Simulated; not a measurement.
Relaxed sheet of Nb2S2N (a trial structure of the M2XT2 fcc type):

```yaml
crystal:
  lattice:
    - [3.27315, 0.00000, 0.00000]
    - [-1.63658, 2.83463, 0.00000]
    - [0.00000, 0.00000, 36.11224]
  periodic: [true, true, false]
  atoms:
    - { symbol: Nb, position: [0.33333, 0.66667, 0.50234] }
    - { symbol: Nb, position: [0.66667, 0.33333, 0.43917] }
    - { symbol: N, position: [0.00000, 0.00000, 0.47075] }
    - { symbol: S, position: [0.66667, 0.33333, 0.54686] }
    - { symbol: S, position: [0.33333, 0.66667, 0.39465] }
```

The calculation used DFT PBE+D3(BJ), scalar-relativistic, plane waves, PAW. Plane waves to 420 eV, a k mesh through Γ of 12×12×1 on the computed 5-atom cell and Gaussian smearing (0.10 eV); no spin polarisation. The sheet is isolated along c (Coulomb cut-off).

Atoms relax at each strain; stress is positive in compression. Unstrained: gap none (metal or semimetal), thickness 5.496 Å.

Question: How does it respond to biaxial strain of -4, -2, +2, +4, +7 %?

Answer:
```csv
strain (%),ΔE (meV/cell),σxx (N/m),σyy (N/m),gap,thickness (Å)
-4,252.0,11.21,11.21,none (metal or semimetal),5.706
-2,62.6,5.59,5.59,none (metal or semimetal),5.592
+2,55.9,-4.53,-4.53,none (metal or semimetal),5.398
+4,212.4,-8.60,-8.60,none (metal or semimetal),5.307
+7,629.6,-13.85,-13.85,none (metal or semimetal),5.185
```

Spin polarisation was left out, and a magnetic state may lie lower.

Wall times with 5 atoms in the input, where recorded: PBE+D3(BJ) relaxation (5 runs), 46 to 68 s each; PBE+D3(BJ) cell relaxation, 58 s. They ran on one thread (processor not recorded). Each time covers all that its run computed. The program was a development build.
